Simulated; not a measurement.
## Property card for BeZn₅Te₆

Theory: DFT PBE, scalar-relativistic, plane waves, PAW.

Cutoff 420 eV; k points 10×10×4 on the computed 12-atom cell (Γ-centred); Gaussian smearing, width 0.10 eV; no spin polarisation.

The structure is relaxed at this level of theory with its symmetry kept, and needn't be the ground state of this composition.

```
Be Zn Te
1.0
     4.01874    0.00000    0.00000
     0.00000    4.01874    0.00000
     0.00000    0.00000   17.59243
Be Zn Te
1 5 6
Direct
  0.50000 0.50000 0.00000
  0.00000 0.00000 0.83600
  0.00000 0.00000 0.16400
  0.50000 0.50000 0.33868
  0.00000 0.00000 0.50000
  0.50000 0.50000 0.66132
  0.00000 0.00000 0.00000
  0.50000 0.50000 0.14244
  0.00000 0.00000 0.32125
  0.50000 0.50000 0.50000
  0.00000 0.00000 0.67875
  0.50000 0.50000 0.85756
```

| Quantity | Value |
| --- | --- |
| Space group | P4/mmm (No. 123) |
| Volume per atom | 23.68 Å³ |
| Formation energy from the elements' standard states (uncorrected) | -0.117 eV/atom |
| Kohn–Sham band gap | none (metal) |
| Density of states at the Fermi level | 5.3 states/eV per cell |
| Orbital (Löwdin) character within 0.5 eV of the Fermi level | Te 5p 77 %, Zn 4s 13 %, unprojected 7 % |

Spin-orbit coupling is left out, which matters for the bands of heavy elements.

Another cell of BeZn5Te6 relaxed alike, in P-4m2, lies 0.32 eV/atom lower, so this cell isn't the stable form at this level.

The cell was found from a structure generator's guess, not taken from experiment. Löwdin shares on free-atom orbitals overweight diffuse shells.

Wall times with 12 atoms in the input, where recorded: PBE single point, 2.5 min; PBE cell relaxation (2 runs), 2.2 to 5.5 min each. They ran on one thread of AMD EPYC 9R45 (Zen 5). Launch command: `dft run input.yaml --threads 1 --pin off --max-ram 2560MiB --backend cpu --events-out ev --progress --plain --runs-dir out`. Each time covers all that its run computed. The hosts were shared, and the program was a development build.
